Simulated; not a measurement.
## Two states of YbFeSb

```
Fe Yb Sb
1.0
     0.00000    4.17709    0.00000
     5.67449   -2.08854    0.00000
    -1.29275    2.08854   -5.69390
Fe Yb Sb
2 2 2
Direct
  0.19929 0.80653 0.40795
  0.80071 0.19347 0.59205
  0.44050 0.65864 0.77764
  0.55950 0.34136 0.22236
  0.15497 0.11527 0.80533
  0.84503 0.88473 0.19467
```

The numbers come from plane-wave PAW DFT: PBE, 420 eV, 5×5×5 Γ-centred k points, fermi-dirac occupations (width 0.1042 eV). Nothing was relaxed.

State A: Fe1 up, Fe2 down (collinear spin). State B: Fe1 up, Fe2 up (collinear spin).

Compare the two self-consistent states.

State B is lower by 7.5 meV an atom at zero smearing; in free energy at this smearing B lies -6.9 meV an atom from A. So small a gap isn't resolved on this mesh where a state is a metal.

```tsv
state	free energy (meV/atom)	largest moment in a small sphere (μB)	net moment (μB/cell)	gap on mesh (eV)	pressure (GPa)	largest force (eV/Å)
A	6.9	2.23	0.00	metal	1.1	0.86
B	0.0	2.26	4.53	metal	0.8	0.61
```

Origin: a known structure type with other elements, at an estimated volume, so it need not be a known compound. Caveats: the k mesh is coarse if the cell is a metal; f shells without a U or exact exchange are poorly placed.

Cost: of two timed runs behind this (inputs of 6 atoms), the shorter took 6.4 min of wall time and the longer 8.2 min, on one thread (processor not recorded). Launch command: `dft run input.yaml --threads 1 --pin off --max-ram 2560MiB --backend cpu --events-out ev --progress --plain --runs-dir out`. The program was a development build.
